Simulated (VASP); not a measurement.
# MoS2 in VASP: single point with PBEsol+D3(BJ)

Aim: the single point of MoS2 with PBEsol+D3(BJ).

Everything below comes from runs of VASP 6.6.1. Logs are shortened: lines on timing, memory, paths and dates and some standing lists are left out, and cuts for length are marked.

## 1. The slab as given

The cell holds a slab with vacuum, 3 atoms: a = 3.146 Å, b = 3.146 Å, c = 24.520 Å, α = 90.00°, β = 90.00°, γ = 120.00°.

The cell was built by a generator and needn't be a form met in nature.

## 2. Single point, PBEsol+D3(BJ)

File INCAR:

```
SYSTEM = MoS2
PREC = Accurate
ENCUT = 520
EDIFF = 1E-6
ISMEAR = 0
SIGMA = 0.04
LREAL = .FALSE.
LASPH = .TRUE.
NELM = 100
ALGO = Normal
ISIF = 2
LWAVE = .FALSE.
LCHARG = .FALSE.
LDIPOL = .TRUE.
IDIPOL = 3
DIPOL = 0.5 0.5 0.366
GGA = PS
IVDW = 12
NBANDS = 20
```

File KPOINTS:

```
Automatic mesh
0
G
  12 12 1
  0 0 0
```

File POSCAR:

```
MoS2
1.0
    3.1461890182      0.0000000000      0.0000000000
   -1.5730945091      2.7246796149      0.0000000000
    0.0000000000      0.0000000000     24.5200000000
S Mo
2 1
Direct
    0.6666666667      0.3333333333      0.3024802967
    0.6666666667      0.3333333333      0.4290824792
    0.3333333333      0.6666666667      0.3658371136
```

Potentials or basis: VASP PAW PBE potentials, release 64 (S, Mo_sv).

Started as:

```sh
> cat potpaw_PBE.64/S/POTCAR potpaw_PBE.64/Mo_sv/POTCAR > POTCAR
> mpirun -np 1 vasp_std > vasp.out
```

OUTCAR:

```text
SYSTEM = MoS2
   PREC = Accurate
   ENCUT = 520
   EDIFF = 1E-6
   ISMEAR = 0
   LREAL = .FALSE.
   LASPH = .TRUE.
   NELM = 100
   ISIF = 2
   GGA = PS
   IVDW = 12
 IVDW          = 12

 ion  position               nearest neighbor table
   1  0.667  0.333  0.302-   3 2.39   3 2.39   3 2.39
   2  0.667  0.333  0.429-   3 2.39   3 2.39   3 2.39
   3  0.333  0.667  0.366-   2 2.39   2 2.39   2 2.39   1 2.39   1 2.39   1 2.39

  LATTYP: Found a hexagonal cell.
 ALAT       =     3.1461890182
 C/A-ratio  =     7.7935559047

  Lattice vectors:

 A1 = (   3.1461890182,   0.0000000000,   0.0000000000)
 A2 = (  -1.5730945091,   2.7246796149,   0.0000000000)
 A3 = (   0.0000000000,   0.0000000000,  24.5200000000)

Analysis of symmetry for initial positions (statically):
=====================================================================
 Subroutine PRICEL returns:
 Original cell was already a primitive cell.

 Routine SETGRP: Setting up the symmetry group for a
 hexagonal supercell.

 Subroutine GETGRP returns: Found  6 space group operations
 (whereof  6 operations were pure point group operations)
 out of a pool of 24 trial point group operations.

The static configuration has the point symmetry C_3v.

Analysis of symmetry for dynamics (positions and initial velocities):
=====================================================================
 Subroutine PRICEL returns:
 Original cell was already a primitive cell.

 Routine SETGRP: Setting up the symmetry group for a
 hexagonal supercell.

 Subroutine GETGRP returns: Found  6 space group operations
 (whereof  6 operations were pure point group operations)
 out of a pool of 24 trial point group operations.

The dynamic configuration has the point symmetry C_3v.

 Subroutine INISYM returns: Found  6 space group operations
 (whereof  6 operations are pure point group operations),
 and found     1 'primitive' translations

----------------------------------------------------------------------------------------

                                     Primitive cell

  volume of cell :     210.1942

  direct lattice vectors                    reciprocal lattice vectors
     3.146189018  0.000000000  0.000000000     0.317844857  0.183507814  0.000000000
    -1.573094509  2.724679615  0.000000000     0.000000000  0.367015628  0.000000000
     0.000000000  0.000000000 24.520000000     0.000000000  0.000000000  0.040783034

  length of vectors
[... 83 lines left out ...]
   NFREE  =      0    steps in history (QN), initial steepest desc. (CG)
   ISIF   =      2    stress and relaxation
   ISYM   =      2    0-nonsym 1-usesym 2-fastsym
   POTIM  = 0.5000    time-step for ionic-motion
   TEBEG  =    0.0;   TEEND  =   0.0 temperature during run
   PSTRESS=    0.0 pullay stress
   NELECT =      26.0000    total number of electrons
   NUPDOWN=      -1.0000    fix difference up-down
   EMIN   =  10.00;   EMAX   =-10.00  energy-range for DOS
   EFERMI =   0.00;   METHOD = LEGACY
   ISMEAR =     0;   SIGMA  =   0.04  broadening in eV -4-tet -1-fermi 0-gaus
   EFERMI_NEDOS =   21; number of points for ismear=-14 and -15
   IALGO  =     38    algorithm
   IMIX   =      4    mixing-type and parameters
     AMIX     =   0.40;   BMIX     =  1.00
     AMIX_MAG =   1.60;   BMIX_MAG =  1.00
  volume/ion in A,a.u.               =      70.06       472.82
  Fermi-wavevector in a.u.,A,eV,Ry     =   0.815691  1.541433  9.052662  0.665352
  Thomas-Fermi vector in A             =   1.925825
   LORBIT       =      0    0 simple, 1 ext, 2 COOP (PROOUT), +10 PAW based schemes
   GGA     = PS    functional components
   LHFCALC =     F    Hartree Fock is set to
   AEXX    =    0.0000 exact exchange contribution
   IVDW    =    12    specifies the selected vdW correction
   LEPSILON=     F    determine dielectric tensor
   LRPA    =     F    only Hartree local field effects (RPA)
 non-spin polarized calculation
 Gauss-broadening in eV      SIGMA  =   0.04
  energy-cutoff  :      520.00
  volume of cell :      210.19
 maximum number of plane-waves:      5688
 NGX is ok and might be reduce to    24
   NGX = 11   NGY = 11   NGZ = 91

 dipolmoment           0.000000      0.000000     -0.000051 electrons x Angstroem

 number of electron      26.0000000 magnetization

 dipolmoment           0.000000      0.000000      0.000109 electrons x Angstroem

 Free energy of the ion-electron system (eV)
  ---------------------------------------------------
  ext. energy  EPLUGINS =         0.00000000
  ---------------------------------------------------
  free energy    TOTEN  =       -23.42444641 eV

  energy without entropy =      -23.42444641  energy(sigma->0) =      -23.42444641

 E-fermi :  -2.3929     XC(G=0):  -3.1646

 val. band max:       -2.7248177415   @ k =   0.3333   0.3333   0.0000
 cond. band min:      -0.9426927542   @ k =   0.3333   0.3333   0.0000
 fundamental gap:      1.7821249873
 Fermi energy:        -2.3929346343

 k-point     1 :       0.0000    0.0000    0.0000
  band No.  band energies     occupation
      1     -63.4181      2.00000
      2     -37.6278      2.00000
      3     -37.3719      2.00000
      4     -37.3719      2.00000
      5     -16.9362      2.00000
      6     -15.5569      2.00000
[... 426 lines left out ...]
     19       4.9377      0.00000
     20       6.9583      0.00000

------------------------ aborting loop because EDIFF is reached ----------------------------------------

 vacuum level on the upper side and lower side of the slab       (xc-potential included)        -0.007        -0.009

 Edisp (eV)   -0.73688

 E8    (eV) :    -0.4831

  FORCE on cell =-STRESS in cart. coord.  units (eV):
  Direction    XX          YY          ZZ          XY          YZ          ZX
  --------------------------------------------------------------------------------------
  -------------------------------------------------------------------------------------
  Total      -0.83906    -0.83906     0.07837     0.00000     0.00000     0.00000
  in kB      -6.39559    -6.39559     0.59736     0.00000     0.00000     0.00000
  external pressure =       -4.06 kB  Pullay stress =        0.00 kB

 VOLUME and BASIS-vectors are now :
 -----------------------------------------------------------------------------
  energy-cutoff  :      520.00
  volume of cell :      210.19
      direct lattice vectors                 reciprocal lattice vectors
     3.146189018  0.000000000  0.000000000     0.317844857  0.183507814  0.000000000
    -1.573094509  2.724679615  0.000000000     0.000000000  0.367015628  0.000000000
     0.000000000  0.000000000 24.520000000     0.000000000  0.000000000  0.040783034

 POSITION                                       TOTAL-FORCE (eV/Angst)
 -----------------------------------------------------------------------------------
      1.57309      0.90823      7.41682        -0.000000     -0.000000     -0.011802
      1.57309      0.90823     10.52110        -0.000000      0.000000      0.055190
     -0.00000      1.81645      8.97033         0.000000     -0.000000     -0.043388
 -----------------------------------------------------------------------------------
    total drift:                                0.000000     -0.000000     -0.000014

  FREE ENERGIE OF THE ION-ELECTRON SYSTEM (eV)
  ---------------------------------------------------
  free  energy   TOTEN  =       -24.1613232917 eV

  energy  without entropy=      -24.1613232917  energy(sigma->0) =      -24.16132329

 vacuum level on the upper side and lower side of the slab         3.226         3.224
```

OSZICAR:

```text
N       E                     dE             d eps       ncg     rms          rms(c)
DAV:   1     0.144812936007E+03    0.14481E+03   -0.13344E+04  1056   0.101E+03
DAV:   2    -0.136267145531E+02   -0.15844E+03   -0.15516E+03  1072   0.218E+02
DAV:   3    -0.247232645981E+02   -0.11097E+02   -0.11009E+02  1024   0.525E+01
[... 15 lines left out ...]
DAV:  19    -0.234244304855E+02   -0.15110E-04   -0.43262E-07   768   0.295E-03    0.178E-03
DAV:  20    -0.234244400166E+02   -0.95311E-05   -0.32594E-07   680   0.212E-03    0.474E-04
DAV:  21    -0.234244440955E+02   -0.40788E-05   -0.11144E-07   692   0.928E-04    0.404E-04
DAV:  22    -0.234244457816E+02   -0.16861E-05   -0.33749E-08   584   0.464E-04    0.216E-04
DAV:  23    -0.234244464118E+02   -0.63023E-06   -0.15177E-08   548   0.291E-04
   1 F= -.24161323E+02 E0= -.24161323E+02  d E =-.396890E-33
```

stdout:

```text
POSCAR found type information on POSCAR S Mo
 POSCAR found :  2 types and       3 ions
 scaLAPACK will be used
 -----------------------------------------------------------------------------
|                                                                             |
|                                                                             |
|     You enforced a specific xc type in the INCAR file but a different       |
|     I HOPE YOU KNOW WHAT YOU ARE DOING!                                     |
|                                                                             |
 -----------------------------------------------------------------------------

 LDA part: xc-table for (Slater+PW92), standard interpolation
 POSCAR, INCAR and KPOINTS ok, starting setup
 FFT: planning ... GRIDC
 FFT: planning ... GRID_SOFT
 FFT: planning ... GRID
 WAVECAR not read
 entering main loop
```

Wall time 56 s (1 thread of Intel Xeon 6975P-C (Granite Rapids), shared host); peak memory 0.35 GiB.

What came out:

```yaml
Free_energy: -24.1613 eV
Largest_force: 0.055 eV/Å
Band_gap_on_the_k_mesh: 1.78 eV, direct
Dispersion_energy_per_atom: -0.246 eV
```

Forces on the atoms (eV/Å):
```
S    0.000  0.000 -0.012
S    0.000  0.000  0.055
Mo   0.000  0.000 -0.043
```

Caveat: the PAW data sets were made with another functional, which shifts forces and pressure a little. As with any semilocal functional, this PBEsol gap is likely too small.
